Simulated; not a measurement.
Computed with DFT PBE, scalar-relativistic, plane waves, PAW. The screen uses 420 eV, coarse Γ-centred meshes (up to 0.6 Å⁻¹ on the start cell), Gaussian smearing of 0.2 eV, tolerances of 0.08 eV/Å and 0.8 GPa and 16 steps at most, with the symmetry of each start kept. No spin polarisation. Energies are free energies per atom, good to about 0.1 eV/atom between metallic cells, end volumes are rough, and groups of ends are read at 0.1 Å.

Two trial cells of LiSc2AlN2, not yet relaxed:

A.

```
CELL_PARAMETERS angstrom
1.81090 1.04553 8.29577
-1.81090 1.04553 8.29577
0.00000 -2.09105 8.29577
ATOMIC_POSITIONS crystal
Li 0.00000 0.00000 0.00000
Sc 0.74750 0.74750 0.74750
Sc 0.25250 0.25250 0.25250
Al 0.50000 0.50000 0.50000
N 0.43900 0.43900 0.43900
N 0.56100 0.56100 0.56100
```

B.

```
CELL_PARAMETERS angstrom
3.21366 0.00000 0.00000
-0.82267 4.58303 0.00000
-0.62836 -0.93271 6.20057
ATOMIC_POSITIONS crystal
Li 0.50000 0.50000 0.00000
Sc 0.50000 0.00000 0.50000
Sc 0.00000 0.00000 0.00000
Al 0.50000 0.50000 0.50000
N 0.50000 0.00000 0.00000
N 0.00000 0.50000 0.00000
```

Question: Compare their energies before and after the relaxation.

Answer: As given, A is lower by 1.55 eV/atom. Relaxed, A is lower by 0.79 eV/atom, so the order holds. A goes from R-3m at 15.7 Å³/atom to R-3m at 18.7 Å³/atom and gains 0.68 eV/atom. B goes from P-1 at 15.2 Å³/atom to P-1 at 14.5 Å³/atom and gains 1.44 eV/atom. The closest pair in A goes from Al–N at 1.52 Å to Al–N at 1.91 Å. The closest pair in B goes from Li–N and Sc–N at 1.61 Å to Li–N and Sc–N at 2.10 Å. At the end: counting N atoms around Al, Li and Sc (those within 1.25 times the shortest such distance or 1.15 times the sum of covalent radii; a plus sign parts nearer from farther groups; the shortest distance is added where it is long for a bond; a slash parts the counts of unlike sites), A has Li 6 from 4.0 Å, Sc 3, Al 2 and B has Li 2, Sc 2+2/4, Al 2+2 from 2.5 Å. The lowest end among all the guesses of this search lies 0.28 eV/atom under the better of the two.

Cost: of two of the runs behind this (PBE cell relaxation; inputs of 6 atoms), the shorter took 25 s of wall time and the longer 53 s, on one thread of Intel Xeon Platinum 8488C (Sapphire Rapids). Launch command: `dft run input.yaml --threads 1 --pin off --max-ram 2560MiB --backend cpu --events-out ev --progress --plain --runs-dir out`. The hosts were shared, and the program was a development build.
